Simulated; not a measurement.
**Energy, volume and coordination in Cu5SnO2**

Method: DFT PBE, scalar-relativistic, plane waves, PAW. All cells share a 420 eV cutoff and Γ-centred k meshes spaced about 0.3 Å⁻¹ or finer (0.25 for metals, 2π included). No spin polarisation.

These are static total energies at zero pressure. Rows are sorted by volume; energies count from the lowest form computed. Coordination counts Cu or Sn atoms around O (for each partner element, those within 1.25 times its shortest distance or 1.15 times the sum of covalent radii, where it is the nearest in units of that sum or under 1.3; a plus sign parts groups by distance over the sum of covalent radii).

```tsv
row	form	source	atoms	coordination	V (Å³/atom)	gap on mesh (eV)	ΔE (meV/atom)
1	P6/mmm	invented	8	O 2+3	12.6	0	106
2	I4/mmm	invented	8	O 4	13.6	0	79
3	I4/mmm	invented	8	O 4	13.8	0	?
4	P-3m1	invented	8	O 4	14.0	0	110
5	P-3m1	invented	8	O 4	14.1	0	0
6	P4/mmm	invented	8	O 4	14.8	0	107
```

The cell of row 3:

```cif
data_structure
_symmetry_space_group_name_H-M 'P 1'
_symmetry_Int_Tables_number 1
_cell_length_a 8.1253
_cell_length_b 8.1253
_cell_length_c 8.1253
_cell_angle_alpha 153.014
_cell_angle_beta 153.014
_cell_angle_gamma 38.534
_cell_volume 110.28
loop_
_atom_site_label
_atom_site_type_symbol
_atom_site_fract_x
_atom_site_fract_y
_atom_site_fract_z
_atom_site_occupancy
Cu1 Cu 0.64604 0.14604 0.50000 1
Cu2 Cu 0.14604 0.64604 0.50000 1
Cu3 Cu 0.35396 0.85396 0.50000 1
Cu4 Cu 0.85396 0.35396 0.50000 1
Cu5 Cu 0.50000 0.50000 0.00000 1
Sn1 Sn 0.00000 0.00000 0.00000 1
O1 O 0.18020 0.18020 0.00000 1
O2 O 0.81980 0.81980 0.00000 1
```

Q: Estimate the missing energy, and say where the row ranks.

A: 88 meV/atom, which puts it above row 2 and below row 1. Counting Cu or Sn atoms around O, row 3 and the lowest form (row 5) both have O 4.

An observed structure of this formula, if there is one, may be missing.

The k mesh leaves some 4 meV/atom of noise in the energy of each metallic cell. In P-3m1 at 14.1 Å³/atom, I4/mmm at 13.6 Å³/atom, I4/mmm at 13.8 Å³/atom, P6/mmm, P4/mmm and others an odd number of electrons in the primitive cell allows no gap without spin; a larger cell or a magnetic state could open one. No Hubbard U is applied to the 3d shell of Cu. Cells relaxed within their symmetry can be saddle points. Some candidate types were left out of the draw beforehand, so a known form may be missing.

Wall times, where recorded: PBE cell relaxation (12 runs, 8 atoms), 1.7 to 9.6 min each on one thread; PBE phonon run, 11 min on 3 threads. They ran on Intel Xeon Platinum 8488C (Sapphire Rapids). Launch command of the longest: `dft run input.yaml --threads 3 --pin off --max-ram 7680MiB --backend cpu --events-out ev --progress --plain --runs-dir out`. Each time covers all that its run computed. The hosts were shared, and the program was a development build.
